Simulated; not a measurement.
**A strain series on KH (CsCl type): uniaxial along z, other directions held**

KH in the CsCl structure, relaxed with r2SCAN in a PAW code, then strained (uniaxial along z, other directions held; changes of length per length, axes as in the cell below) with the atoms relaxed again within the symmetry that is left. The symmetry is Pm-3m (No. 221, cubic); conventional cell a = 3.364 Å, 19.04 Å³ an atom. Around K lie 8 H at 2.91 Å; around H lie 8 K at 2.91 Å. Note: simulated data, non-magnetic, for a generated structure that need not be the stable one.

```
K H
1.0
     3.36441    0.00000    0.00000
     0.00000    3.36441    0.00000
     0.00000    0.00000    3.36441
K H
1 1
Direct
  0.00000 0.00000 0.00000
  0.50000 0.50000 0.50000
```

Gaps are the least over each mesh (PBE 8×8×8, r2SCAN 8×8×8, HSE06 6×6×6 when unstrained) and the special points, which keep their unstrained names; stress is the change from the unstrained cell, compression positive.

| strain (%) | gap, PBE (eV) | gap, r2SCAN (eV) | gap, HSE06 (eV) | edges, HSE06 | stress along the strain, r2SCAN (GPa) | energy rise, r2SCAN (meV/atom) |
| --- | --- | --- | --- | --- | --- | --- |
| -5.99 | 2.206 | 2.775 | 3.168 | R → X | +4.00 | 13.7 |
| -5.9 | 2.207 | 2.776 | 3.169 | R → X | +3.93 | 13.3 |
| 0.0 | 2.251 | 2.809 | 3.195 | R → X | 0.00 | 0.0 |
| +2.97 | 2.112 | 2.665 | 3.045 | R → X | -1.66 | 2.9 |

**Question.** Estimate the row for a strain of -2.03 %.

**Answer.**

| strain (%) | gap, PBE (eV) | gap, r2SCAN (eV) | gap, HSE06 (eV) | edges, HSE06 | stress along the strain, r2SCAN (GPa) | energy rise, r2SCAN (meV/atom) |
| --- | --- | --- | --- | --- | --- | --- |
| -2.03 | 2.239 | 2.800 | 3.190 | R → X | +1.24 | 1.5 |

Between zero and the nearest strains the slope of the HSE06 gap against strain is +0.003 eV per percent for negative and -0.050 for positive strain.

The meshes of the hybrids are coarse, so their gaps aren't converged to the digits shown.

Time and hardware: 18 timed runs behind this (inputs of 2 atoms) needed 0.58 s to 1.9 min of wall time each (median 5.4 s), on 2 to 4 threads of Intel Xeon at 2.5 GHz (Skylake/Cascade Lake), where recorded. Among them: PBE band structure, 1.6 s on 2 threads; PBE single point (4 runs), 0.58 to 4.1 s each on 4 threads; r2SCAN single point (5 runs), 1.5 to 9.9 s each on 2 to 4 threads; r2SCAN relaxation, 6.3 s on 2 threads; PBE relaxation, 6.6 s on 2 threads; HSE06 single point (5 runs), 11 s to 1.9 min each on 2 to 4 threads. Each time covers all that its run computed. Some hosts were shared with other jobs. The program was a development build.
